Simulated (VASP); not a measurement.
# GaSb: convergence, core levels, initial state

GaSb, F-43m (no. 216), 2 atoms in the cell. LDA, core levels, initial state; PAW potentials Sb, Ga_d (LDA set). VASP 6.6.1.

Wanted: core level below the reference within 0.02 eV.

POSCAR:
```
GaSb
1.0
    0.0000000000      3.0590000000      3.0590000000
    3.0590000000      0.0000000000      3.0590000000
    3.0590000000      3.0590000000      0.0000000000
Sb Ga
1 1
Direct
    0.7500000000      0.7500000000      0.7500000000
    0.0000000000      0.0000000000      0.0000000000
```

The series start from ENCUT (eV): 450; k mesh: 11 × 11 × 11; EDIFF (eV): 1e-7; LREAL: no. Each series keeps the choices made before it, and each single choice may use up half of a tolerance.

## ENCUT (eV)

| ENCUT (eV) | Core level below the reference, largest deviation (eV) | SCF iterations | Time (s) |
|---|---|---|---|
| 300 | 0.019 | 12 | 13 |
| 400 | 0.002 | 12 | 22 |
| 450 | 0.001 | 12 | 22 |
| 500 | 0.003 | 12 | 22 |
| 600 | 0.001 | 12 | 38 |
| 750 (reference) | 0.000 | 12 | 42 |

## k mesh

| k mesh | Core level below the reference, largest deviation (eV) | SCF iterations | Time (s) |
|---|---|---|---|
| 5 × 5 × 5 | 0.031 | 12 | 9.4 |
| 6 × 6 × 6 | 0.015 | 12 | 11 |
| 7 × 7 × 7 | 0.008 | 12 | 10 |
| 9 × 9 × 9 | 0.002 | 12 | 17 |
| 11 × 11 × 11 | 0.001 | 12 | 22 |
| 13 × 13 × 13 | 0.000 | 12 | 31 |
| 15 × 15 × 15 (reference) | 0.000 | 12 | 41 |

## EDIFF (eV)

| EDIFF (eV) | Core level below the reference, largest deviation (eV) | SCF iterations | Time (s) |
|---|---|---|---|
| 0.0001 | 0.004 | 9 | 9.1 |
| 1e-5 | 0.002 | 10 | 9.9 |
| 1e-6 | 0.001 | 12 | 12 |
| 1e-7 | 0.001 | 12 | 10 |
| 1e-8 (reference) | 0.000 | 13 | 9.5 |

## LREAL

| LREAL | Core level below the reference, largest deviation (eV) | SCF iterations | Time (s) |
|---|---|---|---|
| no | 0.000 | 9 | 9.1 |
| Auto | 0.000 | 9 | 10 |

## Question

The rows run from the loosest to the tightest (no order: LREAL). For each series: choose the loosest value from which every tighter one stays within half of the tolerance; where there is no order, keep the first row unless others stay within half of the tolerance and take at least 30 % less time, and then take the fastest.

## Answer

- ENCUT (eV): 400
- k mesh: 7 × 7 × 7
- EDIFF (eV): 0.0001
- LREAL: no

## All choices together

| Input | Core level below the reference, largest deviation (eV) | Time (s) |
|---|---|---|
| defaults, on a 9 × 9 × 9 mesh (naive) | 0.016 | 6.9 |
| chosen settings | 0.008 | 9.1 |
| reference settings throughout | 0.000 | 98 |

The tolerance is met.

Values of the reference run: Core level below the reference: 510.4, 1092 eV below the Fermi level.

## The input

INCAR:
```
  GGA = CA
  PREC = Accurate
  ENCUT = 400
  EDIFF = 1E-4
  LREAL = F
  LASPH = T
  ALGO = Normal
  NELM = 120
  LWAVE = F
  LCHARG = F
  ISMEAR = 0
  SIGMA = 0.02
  ICORELEVEL = 1
  KPAR = 2
```

KPOINTS:
```
Automatic mesh
0
Gamma
  7 7 7
  0 0 0
```

Commands:
```
cat potpaw_LDA.64/Sb/POTCAR potpaw_LDA.64/Ga_d/POTCAR > POTCAR
mpirun -np 2 vasp_std > vasp.out
```

The naive input happens to agree within the tolerance here, in 6.9 s.

Limits: Levels are depths of Sb 3d, Ga 2p below the Fermi level.

The chosen input took VASP 6.6.1 9.1 s on 2 cores (Intel Xeon Platinum 8259CL @ 2.50GHz (Skylake/Cascade Lake)), a shared host.

## An input that fails: cutoff far too low

It runs to its end, but against the unchanged starting input it is off by 8.509 eV in the core level below the reference.

Changes against the starting input:
```
- ENCUT = 450
+ ENCUT = 150
```
